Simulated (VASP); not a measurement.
Wanted: the native input for a VASP 6.6.1 run.

* Task: single point
* Functional: PBEsol
* Potentials or basis: VASP PAW PBE potentials, release 64 (C, F)
* Cutoff: 400 eV
* k mesh: 1 × 1 × 1
* Occupations: gaussian, width 0.01 eV
* Spin: no spin polarisation
* Further INCAR settings: ALGO = Fast; EDIFF = 1e-06; ISYM = 0

The structure of CF4 lies in POSCAR:

```
CF4                                     
1.0
   12.5430149288      0.0000000000      0.0000000000
    0.0000000000     13.0430149288      0.0000000000
    0.0000000000      0.0000000000     13.5430149288
  C               F             
     1     4
Selective dynamics
Direct
     0.4999999938000030    0.5038334516000020    0.5000000197999981   F   F   F
     0.4108550892852712    0.4697829931282892    0.4556695974732451   T   T   T
     0.4803397291935710    0.5202988281108399    0.5963033369459901   T   T   T
     0.5775192671164548    0.4332963787055970    0.4906425863438669   T   T   T
     0.5312876541221038    0.5919520167732998    0.4573850555596225   T   T   T
```

The input as run:

INCAR

```
SYSTEM = CF4
  PREC = Accurate
  ENCUT = 400
  EDIFF = 1E-6
  ISMEAR = 0
  SIGMA = 0.01
  LREAL = .False.
  LASPH = .True.
  NELM = 100
  ALGO = Fast
  ISIF = 2
  LWAVE = .False.
  LCHARG = .False.
  GGA = PS
  ISYM = 0
```

KPOINTS

```
Automatic mesh
0
Gamma
  1 1 1
  0 0 0
```

Potentials or basis: VASP PAW PBE potentials, release 64 (C, F).

Run with:

```console
$ cat potpaw_PBE.64/C/POTCAR potpaw_PBE.64/F/POTCAR > POTCAR
$ mpirun -np 4 vasp_gam > vasp.out
```

Results of the run:

The largest force is 0.399 eV/Å and the gap between the frontier levels is 9.98 eV.

Caveat: the PAW data sets were made with another functional, which shifts forces and pressure a little.

It took 19 s on 4 MPI ranks on Intel(R) Xeon(R) 6975P-C (Granite Rapids), with other jobs on the host, peak memory 0.45 GiB a rank.
